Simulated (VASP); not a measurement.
# Settings for Li: equation of state

Li, Im-3m (no. 229), 1 atom in the cell. PBE; PAW potentials Li_sv (PBE set). VASP 6.6.1.

Wanted: equilibrium volume within 0.2 %; bulk modulus within 1 %.

What the run is for: equation of state.

Caution: the series after EDIFF ran at its loose choice, so their scatter is partly unfinished convergence.

The series start from Plane-wave cutoff (eV): 650; Smearing width (eV): 0.1; k-point mesh: 15 × 15 × 15; Volumes: 5 from 0.92 to 1.08; Precision mode (PREC): Accurate; Electronic threshold (eV): 1e-6; Aspherical gradient terms in the spheres (LASPH): yes; Start of each volume: each volume from scratch. Each series keeps the choices made before it, and each single choice may use up half of a tolerance. Times cover all steps of a run.

## Plane-wave cutoff (eV)

| Plane-wave cutoff (eV) | Equilibrium volume (Å³/atom) | Bulk modulus (GPa) | Time (s) |
|---|---|---|---|
| 400 | 20.29 | 15.8 | 20 |
| 500 | 20.33 | 13.45 | 20 |
| 580 | 20.3 | 13.55 | 21 |
| 650 | 20.31 | 13.87 | 37 |
| 750 | 20.25 | 13.87 | 32 |
| 880 | 20.24 | 13.9 | 39 |
| 1050 (reference) | 20.24 | 13.85 | 39 |

Chosen: 750, the loosest value from which every tighter one stays within half of the tolerance.

## Smearing width (eV)

| Smearing width (eV) | Equilibrium volume (Å³/atom) | Bulk modulus (GPa) | Time (s) |
|---|---|---|---|
| 0.4 | 20.25 | 13.87 | 29 |
| 0.3 | 20.25 | 13.87 | 32 |
| 0.2 | 20.24 | 13.88 | 37 |
| 0.15 | 20.24 | 13.89 | 34 |
| 0.1 | 20.25 | 13.87 | 32 |
| 0.05 (reference) | 20.24 | 13.94 | 38 |

Chosen: 0.3.

These runs use the 15 × 15 × 15 mesh, and narrower widths need denser meshes.

## k-point mesh

| k-point mesh | Equilibrium volume (Å³/atom) | Bulk modulus (GPa) |
|---|---|---|
| 5 × 5 × 5 | 20.22 | 13.55 |
| 6 × 6 × 6 | 20.48 | 13.89 |
| 8 × 8 × 8 | 20.31 | 14.07 |
| 10 × 10 × 10 | 20.31 | 13.79 |
| 12 × 12 × 12 | 20.31 | 13.91 |
| 15 × 15 × 15 | 20.25 | 13.87 |
| 17 × 17 × 17 (reference) | 20.27 | 13.99 |

Chosen: 17 × 17 × 17; the next looser run is off by more than half of the tolerance, so convergence isn't shown beyond this value.

## Volumes

| Volumes | Equilibrium volume (Å³/atom) | Bulk modulus (GPa) | Time (s) |
|---|---|---|---|
| 5 from 0.88 to 1.12 | 20.27 | 13.99 | 44 |
| 5 from 0.92 to 1.08 | 20.27 | 13.99 | 50 |
| 7 from 0.91 to 1.09 (reference) | 20.27 | 13.98 | 61 |

Chosen: 5 from 0.88 to 1.12.

## Precision mode (PREC)

| Precision mode (PREC) | Equilibrium volume (Å³/atom) | Bulk modulus (GPa) | Time (s) |
|---|---|---|---|
| SingleN | 20.29 | 10.93 | 23 |
| Normal | 20.27 | 13.95 | 22 |
| Accurate (reference) | 20.27 | 13.99 | 44 |

Chosen: Normal.

## Electronic threshold (eV)

| Electronic threshold (eV) | Equilibrium volume (Å³/atom) | Bulk modulus (GPa) | Time (s) |
|---|---|---|---|
| 0.001 | 20.24 | 13.37 | 15 |
| 0.0001 | 20.27 | 13.95 | 19 |
| 1e-5 | 20.27 | 13.95 | 21 |
| 1e-6 | 20.27 | 13.95 | 22 |
| 1e-7 (reference) | 20.27 | 13.95 | 23 |

Chosen: 0.0001.

## Aspherical gradient terms in the spheres (LASPH)

| Aspherical gradient terms in the spheres (LASPH) | Equilibrium volume (Å³/atom) | Bulk modulus (GPa) | Time (s) |
|---|---|---|---|
| no | 20.27 | 13.95 | 18 |
| yes (reference) | 20.27 | 13.95 | 19 |

Chosen: no.

## Start of each volume

| Start of each volume | Equilibrium volume (Å³/atom) | Bulk modulus (GPa) | Time (s) |
|---|---|---|---|
| each volume from scratch | 20.27 | 13.95 | 18 |
| orbitals of the volume before (WAVECAR) | 20.27 | 13.95 | 15 |

Chosen: orbitals of the volume before (WAVECAR); it saves 2.6 s of 18.

## All choices together

| Input | Equilibrium volume (Å³/atom) | Bulk modulus (GPa) | Time (s) |
|---|---|---|---|
| the program's defaults (naive) | 20.59 | 14.9 | 5.6 |
| chosen settings | 20.27 | 13.95 | 15 |
| reference settings throughout | 20.25 | 13.92 | 68 |

The chosen settings stay within the tolerance of the reference run, but the reference itself isn't shown to be converged in: k-point mesh.

## The input

INCAR:
```
GGA      = PE             # functional
ISMEAR   = 1              # smearing method
SIGMA    = 0.3            # smearing width, eV
LWAVE    = True           # write WAVECAR
LCHARG   = False          # write CHGCAR
ISIF     = 2              # what is computed and relaxed
NSW      = 0              # ionic steps
PREC     = Normal         # precision mode
LASPH    = False          # aspherical terms in the spheres
LREAL    = False          # projectors in reciprocal space
ALGO     = Normal         # electronic algorithm
EDIFF    = 1E-4           # SCF threshold, eV
NELM     = 120            # most SCF steps
GGA_COMPAT= False        
ENCUT    = 750            # plane-wave cutoff, eV
KPAR     = 2             
```

KPOINTS:
```
Automatic mesh
0
Gamma
  17 17 17
  0 0 0
```

POSCAR.step1:
```
Li
1.0
   -1.6814529704      1.6814529704      1.6814529704
    1.6814529704     -1.6814529704      1.6814529704
    1.6814529704      1.6814529704     -1.6814529704
Li
1
Direct
    0.0000000000      0.0000000000      0.0000000000
```

POSCAR.step2:
```
Li
1.0
   -1.7188307657      1.7188307657      1.7188307657
    1.7188307657     -1.7188307657      1.7188307657
    1.7188307657      1.7188307657     -1.7188307657
Li
1
Direct
    0.0000000000      0.0000000000      0.0000000000
```

POSCAR.step3:
```
Li
1.0
   -1.7546500000      1.7546500000      1.7546500000
    1.7546500000     -1.7546500000      1.7546500000
    1.7546500000      1.7546500000     -1.7546500000
Li
1
Direct
    0.0000000000      0.0000000000      0.0000000000
```

POSCAR.step4:
```
Li
1.0
   -1.7890636389      1.7890636389      1.7890636389
    1.7890636389     -1.7890636389      1.7890636389
    1.7890636389      1.7890636389     -1.7890636389
Li
1
Direct
    0.0000000000      0.0000000000      0.0000000000
```

POSCAR.step5:
```
Li
1.0
   -1.8222019552      1.8222019552      1.8222019552
    1.8222019552     -1.8222019552      1.8222019552
    1.8222019552      1.8222019552     -1.8222019552
Li
1
Direct
    0.0000000000      0.0000000000      0.0000000000
```

Commands (each step's output is kept before the next begins):
```
cat potpaw_PBE.64/Li_sv/POTCAR > POTCAR
cp POSCAR.step1 POSCAR
mpirun -np 2 vasp_std > vasp.out
cp POSCAR.step2 POSCAR
mpirun -np 2 vasp_std > vasp.out
cp POSCAR.step3 POSCAR
mpirun -np 2 vasp_std > vasp.out
cp POSCAR.step4 POSCAR
mpirun -np 2 vasp_std > vasp.out
cp POSCAR.step5 POSCAR
mpirun -np 2 vasp_std > vasp.out
```

The chosen input took VASP 6.6.1 15 s on 2 cores (Intel Xeon Platinum 8488C (Sapphire Rapids)), a shared host.

## An input that fails: cutoff far too low, on coarse grids (PREC = Low)

The electronic steps end as usual, but the curve of energy over volume can't be fitted.

Changes against the starting input:
```
(all steps)
- PREC = Accurate
- NELM = 120
- ENCUT = 650
+ PREC = Low
+ NELM = 96
+ ENCUT = 300
```
